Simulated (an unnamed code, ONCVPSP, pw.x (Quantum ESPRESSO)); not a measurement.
## Equation-of-state test of one ONCV potential (Ra)

| Quantity | Value |
| --- | --- |
| Element | Ra (Z = 88) |
| Generator | ONCVPSP 4.0.1.1 (patched build) |
| Type | optimised norm-conserving Vanderbilt (ONCV) |
| Functional | PBE |
| Relativity | scalar-relativistic |
| Frozen core | [Xe] 4f14 5d10 |
| Valence charge | 10 |
| Reference configuration | 6s2 6p6 7s2 |
| Partial waves | 6s+7s: rc 2.65 bohr, ncon 5, nbas 10, qcut 3.7 1/bohr, 2 projectors; 6p: rc 2.90 bohr, ncon 4, nbas 8, qcut 5.5 1/bohr, 2 projectors, debl 3.4 Ha; d scattering state at 0.18 Ha: rc 2.35 bohr, ncon 4, nbas 7, qcut 4.3 1/bohr, 2 projectors, debl 1.8 Ha |
| Local potential | polynomial inside 1.50 bohr (lpopt 5, dvloc0 4 Ha) |
| Core correction | none |

In the d channel the program set the typed energies aside and used 0.050, 1.850 Ha.

Atomic tests: cutoffs needed: 7.8 Ha and 26 Ha (the cutoffs (Ha) at which the residual kinetic energy of the hardest occupied pseudo-wave falls to 1 and 0.1 mHa per electron) The cutoffs count occupied waves only; projector 2 of the d channel, the hardest unoccupied one, needs 35 Ha at the loose tolerance.; ghost test: no bound ghost flagged; GHOST(+) flagged for s at 20.5 eV, p at 131.0 eV; largest excitation error: -2.2 meV (all-electron minus pseudo) for 6s2 6p6 6d0.5 7s1.5, out of 4 test configurations.

Crystal test: bcc Ra in pw.x 7.5, no spin, 9³ k-points, Fermi–Dirac smearing 0.01 Ry, cutoffs 65/260 Ry. The reference is all-electron LAPW (unnamed code) with the same functional, mesh and smearing; V0 and B0 come from Birch–Murnaghan fits to the pressures at five volumes. Errors are pseudo minus all-electron; Δ is the rms difference of the E(V) curves that follow from these fits, minima aligned, over ±6 % about the mean V0. Mesh and smearing are coarse, so the numbers serve the comparison and aren't converged zero-temperature values; the lattice is a test structure that the element need not adopt.

All-electron: a0 = 5.221 Å (V0 = 71.15 Å³/atom), B0 = 7.5 GPa.

Q: How far does the potential miss the all-electron equation of state?

A: mean pressure error (GPa): +0.02; a0 (Å): 5.225; a0 error (%): +0.08; B0 error (%): +0.8; Δ (meV/atom): 0.3. The generator flags a localised state at positive energy (s at 21 eV).

| V (Å³/atom) | P all-electron (GPa) | P pseudo (GPa) |
| --- | --- | --- |
| 64.820 | 0.81 | 0.85 |
| 66.526 | 0.56 | 0.59 |
| 68.232 | 0.34 | 0.36 |
| 69.938 | 0.13 | 0.15 |
| 71.644 | -0.05 | -0.03 |

Q: At the middle volume, how do free energy and pressure move when the wave cutoff is lowered (ecutrho kept at four times it)?

A:

| cutoff (Ry) | shift of F (meV/atom) | shift of P (GPa) |
| --- | --- | --- |
| 29 | +7.4 | -0.01 |
| 39 | +3.8 | -0.00 |
| 52 | +1.4 | -0.02 |

Input at the middle volume:

```
&control
  calculation='scf', prefix='x', pseudo_dir='./', outdir='./tmp', tstress=.true., disk_io='none'
/
&system
  ibrav=0, nat=1, ntyp=1, ecutwfc=65, ecutrho=260, nbnd=12,
  occupations='smearing', smearing='fd', degauss=0.01
/
&electrons
  conv_thr=1e-09, mixing_beta=0.4, electron_maxstep=70
/
ATOMIC_SPECIES
Ra 1.0 Ra.UPF
CELL_PARAMETERS angstrom
  -2.57420247 2.57420247 2.57420247
  2.57420247 -2.57420247 2.57420247
  2.57420247 2.57420247 -2.57420247
ATOMIC_POSITIONS crystal
Ra 0.0000 0.0000 0.0000
K_POINTS automatic
9 9 9 0 0 0
```

```bash
pw.x < Ra.scf.in > Ra.scf.out
```

Lines of the output:

```
Message from routine setup:
     using ibrav=0 with symmetry is DISCOURAGED, use correct ibrav instead
     lattice parameter (alat)  =       8.4256  a.u.
     unit-cell volume          =     460.4524 (a.u.)^3
     number of electrons       =        10.00
     number of Kohn-Sham states=           12
     kinetic-energy cutoff     =      65.0000  Ry
     charge density cutoff     =     260.0000  Ry
     scf convergence threshold =      1.0E-09
     Exchange-correlation= PBE
     number of k points=    35  Fermi-Dirac smearing, width (Ry)=  0.0100
     iteration #  1     ecut=    65.00 Ry     beta= 0.40
     total energy              =     -48.57727067 Ry
     estimated scf accuracy    <       0.00144259 Ry
     iteration #  2     ecut=    65.00 Ry     beta= 0.40
     total energy              =     -48.57737146 Ry
     estimated scf accuracy    <       0.00033879 Ry
     iteration #  3     ecut=    65.00 Ry     beta= 0.40
     total energy              =     -48.57743186 Ry
     estimated scf accuracy    <       0.00002683 Ry
     iteration #  4     ecut=    65.00 Ry     beta= 0.40
     total energy              =     -48.57743483 Ry
     estimated scf accuracy    <       0.00000020 Ry
     iteration #  5     ecut=    65.00 Ry     beta= 0.40
     total energy              =     -48.57743502 Ry
     estimated scf accuracy    <       0.00000003 Ry
     iteration #  6     ecut=    65.00 Ry     beta= 0.40
     total energy              =     -48.57743504 Ry
     estimated scf accuracy    <       0.00000003 Ry
     iteration #  7     ecut=    65.00 Ry     beta= 0.40
     the Fermi energy is     6.1574 ev
!    total energy              =     -48.57743505 Ry
     estimated scf accuracy    <          6.8E-10 Ry
     smearing contrib. (-TS)   =      -0.00515906 Ry
     The total energy is F=E-TS. E is the sum of the following terms:
     one-electron contribution =     -11.79646360 Ry
     hartree contribution      =       7.47281119 Ry
     xc contribution           =      -6.84287503 Ry
     ewald contribution        =     -37.40574856 Ry
     convergence has been achieved in   7 iterations
          total   stress  (Ry/bohr**3)                   (kbar)     P=        3.61
     Message from routine punch:
     Nothing written, as per user request (disk_io='none')
```

The run at the middle volume (35 k-points, 7 iterations) took about 49 s on one core of a shared host (Neoverse-N1, 64 threads, 124 GiB, load 49).
